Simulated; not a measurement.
Here is a calculation.

The input input.yaml:

```yaml
crystal:
  lattice:
    - [3.19461, 0.0, 0.0]
    - [0.0, 3.19461, 0.0]
    - [0.0, 0.0, 3.19461]
  atoms:
    - { symbol: Ti, position: [0.5, 0.5, 0.5] }
    - { symbol: As, position: [0.0, 0.0, 0.0] }
hamiltonian:
  xc: pbesol
  pseudopotentials: { kind: paw_fr }
magnetization:
  noncollinear: true
  spin_orbit: true
kpoints:
  mp_grid: { grid: [6, 6, 6] }
  band_path:
    path:
      - [[0.0, 0.0, 0.0], [0.0, 0.5, 0.0], [0.5, 0.5, 0.0], [0.0, 0.0, 0.0], [0.5, 0.5, 0.5], [0.0, 0.5, 0.0]]
      - [[0.5, 0.5, 0.0], [0.5, 0.5, 0.5]]
    npoints: 14
scf:
  occupations: { method: fermi_dirac, width: 0.05 }
  n_extra_bands: 6
output:
  forces: true
  stress: true
  eigenvalues: true
  fatbands: false
```

Potentials or basis: built-in PAW.

Command:

```bash
$ dft run input.yaml --threads 2 --pin off --max-ram 5632MiB --backend cpu --events-out ev --progress --plain --runs-dir out
```

Question: Estimate the pressure.

Answer: -4.5 GPa.

Question: What does it give for the band gap on the k mesh?

Answer: None (metal or under the smearing width).

Levels at the corners of the path, in eV from the Fermi level:
| point | band 23 | band 24 | band 25 | band 26 | band 27 | band 28 | band 29 | band 30 |
| --- | --- | --- | --- | --- | --- | --- | --- | --- |
| Γ | -1.23 | -1.23 | 0.56 | 0.56 | 0.93 | 0.93 | 0.93 | 0.93 |
| X | -1.01 | -1.01 | -0.90 | -0.90 | -0.46 | -0.46 | 2.02 | 2.02 |
| M | -4.22 | -4.22 | -1.25 | -1.25 | 0.82 | 0.82 | 0.84 | 0.84 |
| Γ | -1.23 | -1.23 | 0.56 | 0.56 | 0.93 | 0.93 | 0.93 | 0.93 |
| R | -4.68 | -4.68 | -4.68 | -4.68 | 2.83 | 2.83 | 2.83 | 2.83 |
| X | -1.01 | -1.01 | -0.90 | -0.90 | -0.46 | -0.46 | 2.02 | 2.02 |
| M | -4.22 | -4.22 | -1.25 | -1.25 | 0.82 | 0.82 | 0.84 | 0.84 |
| R | -4.68 | -4.68 | -4.68 | -4.68 | 2.83 | 2.83 | 2.83 | 2.83 |

Caveat: the PAW data sets come from PBE, with cores solved anew for the run's functional, which leaves a small shift of forces and pressure.

Cost: the PBEsol band structure with spin-orbit coupling behind this (2 atoms in its input) took 10 s of wall time on 2 threads of Intel Xeon at 2.7 GHz, with a peak memory of 0.49 GiB. The host was shared, so the time is rough. The program was a development build.
